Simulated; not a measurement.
input.yaml

```yaml
crystal:
  lattice:
    - [0.0, 2.7115220075, 2.7115220075]
    - [2.7115220075, 0.0, 2.7115220075]
    - [2.7115220075, 2.7115220075, 0.0]
  atoms:
    - { symbol: P, position: [0.125, 0.125, 0.125] }
    - { symbol: P, position: [0.875, 0.875, 0.875] }
hamiltonian:
  xc: r2scan
  pseudopotentials:
    kind: paw
    paw:
      P: "pseudopotentials/P.paw"
basis:
  ecutwfc: 500
  fft_grid_basis: typed
kpoints:
  mp_grid: { grid: [16, 16, 16], shift: [0, 0, 0] }
magnetization:
  spin_polarized: false
scf:
  occupations: { method: fermi_dirac, width: 0.1 }
```

Output

```
Engine: dft, x86_64-unknown-linux-gnu
Pseudopotentials: kind: paw
Pseudopotential: P, paw, valence charge 5, recommended cutoff 500 eV (meta_gga) 
Functional definition: r2SCAN
  parameter k0 = 0.174
  parameter k1 = 0.065
  parameter a1 = 4.9479
  exchange = r2scan_x(k0 = k0, k1 = k1, a1 = a1)
  correlation = r2scan_c
Crystal: 2 atoms, lattice volume = 39.872 Å³
Basis set: ecut = 500 eV, 965 PW (Γ), exchange–correlation on 120×120×120 points (64 copies of the dense FFT grid, shifted against one another)
Bands: 9, of which v1, the nominal top of the filled ones, is band 5 counted from 1 (4 counted from 0)
Symmetry: 48 space group operations
Space group: Fd-3m (ITA 227), of the structure as read, at distance tolerance 3.4e-5 Å
k-points: 145 of 4096
Non-local potential: P, projectors of the file, l = 0: 2, l = 1: 2, l = 2: 2
PAW form: soft (Blöchl's): semilocal exchange-correlation on the pseudo side does not see the compensation charge
PAW frozen core: P, regenerated for the run's functional (the file was generated under x = pbe(κ = 0.804, μ = 0.2195149727645171), c = pbe(β = 0.06672455060314922))
PAW one-centre angular grid: P, 302 points (default); XC on 160 Gauss nodes
Initial density: superposition of atomic densities (neutral atoms: chi_scale 0, normalization atom), corrected by the library's trained network
Initial wavefunctions: pseudopotential atomic-orbital guess
Functional: x = r2scan, c = r2scan; τ floored in thin density (d = 2e-4 eV/Å³)
SCF iter   1: F=—  HF=-1517.018933 eV  |F-HF|=—  |Δ(HF+E_count)|=         —  Δρ=2.49e-3  dr2=2.29e-3  dr2_τ=4.63e-3  ethr=1.77e-3  ⟨swp⟩=5.8  Hψ=10783  notcnv=0
SCF iter   2: F=—  HF=-1517.024889 eV  |F-HF|=—  |Δ(HF+E_count)|=   5.96e-3  Δρ=1.59e-3  dr2=8.90e-4  dr2_τ=2.49e-5  ethr=2.29e-5  ⟨swp⟩=2.4  Hψ=3657  notcnv=0
SCF iter   3: F=—  HF=-1517.024737 eV  |F-HF|=—  |Δ(HF+E_count)|=   1.51e-4  Δρ=2.62e-4  dr2=1.49e-5  dr2_τ=8.72e-6  ethr=8.90e-6  ⟨swp⟩=2.9  Hψ=2098  notcnv=0
SCF iter   4: F=—  HF=-1517.024763 eV  |F-HF|=—  |Δ(HF+E_count)|=   2.59e-5  Δρ=9.23e-5  dr2=2.04e-6  dr2_τ=9.91e-7  ethr=1.49e-7  ⟨swp⟩=2.5  Hψ=2350  notcnv=0
iter 5 did not close the SCF: its close was put off for the readings that it lacked (scf_convergence_deferred on its scf_iter line)
SCF iter   5: F=-1517.024767 eV  HF=-1517.024767 eV  |F-HF|=2.04e-9  |Δ(HF+E_count)|=   3.31e-6  Δρ=4.80e-6  dr2=8.35e-9  dr2_τ=4.64e-10  ethr=2.04e-8  ⟨swp⟩=2.0  Hψ=2079  notcnv=0
SCF iter   6: F=-1517.024767 eV  HF=-1517.024767 eV  |F-HF|=3.84e-11  |Δ(HF+E_count)|=   3.51e-9  Δρ=1.26e-6  dr2=4.08e-10  dr2_τ=1.06e-11  ethr=8.35e-11  ⟨swp⟩=1.0  Hψ=4382  notcnv=0
SCF 1 converged in 6 iterations: F = -1517.024767 eV  dr2 = 4.08e-10
SCF converged after 6 iterations
Free energy (F): -1517.024767 eV
Harris-Foulkes:  -1517.024767 eV  (|F-HF|=3.84e-11)
Internal energy: -1516.984407 eV  (E = F + TS)
E sigma→0 (E₀):  -1517.004587 eV
Entropy (-TS):   -0.040360 eV (-20.180 meV/atom)
Fermi energy:    7.374729 eV
--- Per-component energies (eV) ---
  E_band       = 1.801160
  E_kinetic    = 137.827601
  E_local      = -129.690175  (includes V_loc(G=0)·N_el)
  E_nonlocal   = 66.652842
  E_hartree    = 32.509609
  E_xc         = -115.086639
  E_vxc        = -128.620077  (∫ρ·V_xc dr)
  E_paw        = -1151.430896  (= ΣΔE_a)
  E_vpaw       = -15.661392  (= ΣTr[D̂ρ^β])
  E_aug_tail   = 0.000001  (compensation charges beyond the density's cutoff)
  E_vtau       = 6.273038  (kinetic-family band-sum trace: ∫τ·v_τ [+ j·A + Jᵃ·Aᵃ] dr)
  E_ewald      = -357.585066
  E_core_change = -0.181684  (= ΣΔE_core)
  E_smearing   = -0.040360  (= −TS)
  E_closure    = 0.000000  (closes the sum)
  Σ components = -1517.024767   (vs F -1517.024767, Δ=0.00e0)
```

Command:

```sh
dft run input.yaml --threads 1 --pin off --max-ram 3584MiB --backend cpu --events-out ev --progress --plain --runs-dir out
```

On 1 thread of Intel(R) Xeon(R) Platinum 8259CL CPU @ 2.50GHz (Skylake/Cascade Lake) (shared host) this took about 6.9 s of wall time and 6.7 s of CPU time.
